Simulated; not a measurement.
The calculation used DFT PBE, scalar-relativistic, plane waves, PAW. All cells share a 420 eV cutoff and Γ-centred k meshes spaced at most about 0.3 Å⁻¹ (about 0.25 or finer for metals, 2π included). No spin polarisation.

These are static total energies at zero pressure.

Question: Order these relaxed structures of Na2Li2ZrP2 by energy, lowest first, with the energy over the lowest of them.
A.

```
CELL_PARAMETERS angstrom
1.96507 1.13454 10.81868
-1.96507 1.13454 10.81868
0.00000 -2.26907 10.81868
ATOMIC_POSITIONS crystal
Na 0.12220 0.12220 0.12220
Na 0.87780 0.87780 0.87780
Li 0.60321 0.60321 0.60321
Li 0.39679 0.39679 0.39679
Zr 0.00000 0.00000 0.00000
P 0.71418 0.71418 0.71418
P 0.28582 0.28582 0.28582
```

B.

```
CELL_PARAMETERS angstrom
-2.57957 2.57957 5.84146
2.57957 -2.57957 5.84146
2.57957 2.57957 -5.84146
ATOMIC_POSITIONS crystal
Na 0.75000 0.25000 0.50000
Na 0.25000 0.75000 0.50000
Li 0.40325 0.40325 0.00000
Li 0.59675 0.59675 0.00000
Zr 0.00000 0.00000 0.00000
P 0.50000 0.00000 0.50000
P 0.00000 0.50000 0.50000
```

Answer: A (0 meV/atom), B (306 meV/atom). Forms: A R-3m; B I4/mmm. Counting Li, Na or Zr atoms around P (for each partner element, those within 1.25 times its shortest distance or 1.15 times the sum of covalent radii, where it is the nearest in units of that sum or under 1.3; a plus sign parts groups by distance over the sum of covalent radii): A has P 6+3; B has P 2+6. Both come from invented guesses.

Cells relaxed within their symmetry can be saddle points. Some structure types and database cells were kept out of the candidates from the start, so a known form may be missing.
